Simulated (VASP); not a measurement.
Write the native input for VASP 6.6.1 that does the following.

* Task: relaxation of cell and atoms
* Functional: r2SCAN
* Potentials or basis: VASP PAW PBE potentials, release 64 (Al, P)
* Cutoff: 600 eV
* k mesh: 6 × 6 × 4
* Occupations: fermi-dirac, width 0.02 eV
* Spin: no spin polarisation
* Dipole correction: no
* Further INCAR settings: ALGO = Normal; EDIFF = 1e-07; IBRION = 2; EDIFFG = -0.005; NSW = 80; ISIF = 3

Crystal: AlP.

```xyz
4
Lattice="4.0862 0.0000 0.0000 -2.0431 3.5387 0.0000 0.0000 0.0000 5.5020" Properties=species:S:1:pos:R:3 pbc="T T T"
Al    0.0000    2.3591    1.3755
Al    2.0431    1.1796    4.1265
P     2.0431    1.1796    1.3755
P     0.0000    2.3591    4.1265
```

The cell was built by a generator and needn't be a form met in nature.

One way to write it, as run:

POSCAR

```
AlP
1.0
    4.0861527682      0.0000000000      0.0000000000
   -2.0430763841      3.5387121010      0.0000000000
    0.0000000000      0.0000000000      5.5019671630
Al P
2 2
Direct
    0.3333333333      0.6666666667      0.2500000000
    0.6666666667      0.3333333333      0.7500000000
    0.6666666667      0.3333333333      0.2500000000
    0.3333333333      0.6666666667      0.7500000000
```

INCAR.step1

```
PREC = Accurate
ENCUT = 600
ISMEAR = -1
SIGMA = 0.02
LREAL = False
LASPH = True
NELM = 100
GGA = PE
ALGO = Normal
EDIFF = 1E-4
LWAVE = True
LCHARG = False
```

INCAR.step2

```
PREC = Accurate
ENCUT = 600
EDIFF = 1E-7
ISMEAR = -1
SIGMA = 0.02
LREAL = False
LASPH = True
NELM = 100
ALGO = Normal
ISIF = 3
LWAVE = False
LCHARG = False
METAGGA = R2SCAN
LMIXTAU = True
IBRION = 2
NSW = 80
EDIFFG = -0.005
ISTART = 1
```

KPOINTS

```
regular mesh
0
Gamma
  6 6 4
```

Potentials or basis: VASP PAW PBE potentials, release 64 (Al, P).

Run with:

```console
$ cat potpaw_PBE.64/Al/POTCAR potpaw_PBE.64/P/POTCAR > POTCAR
$ cp INCAR.step1 INCAR
$ mpirun -np 1 vasp_std > vasp.out
$ cp INCAR.step2 INCAR
$ mpirun -np 1 vasp_std > vasp.out
```

Results of the run:

| Item | Value |
| --- | --- |
| Relaxed volume | 19.56 Å³/atom |
| Relaxed cell | a = 4.044 Å, b = 4.044 Å, c = 5.523 Å, α = 90.00°, β = 90.00°, γ = 120.00° |
| Space group after relaxing (to 0.05 Å) | P6_3/mmc (No. 194) |
| Energy gained by relaxing | 3.0 meV/atom |
| Ionic steps | 8 |
| Pressure after relaxing | 0.0 GPa |
| Band gap on the k mesh | 0.03 eV, indirect (least direct gap 0.76 eV) |

Caveat: the PAW data sets were made with another functional, which shifts forces and pressure a little.

It took 6.7 min on 1 thread of AMD EPYC 9R45 96-Core Processor (Zen 5) (shared host), peak memory 0.23 GiB.
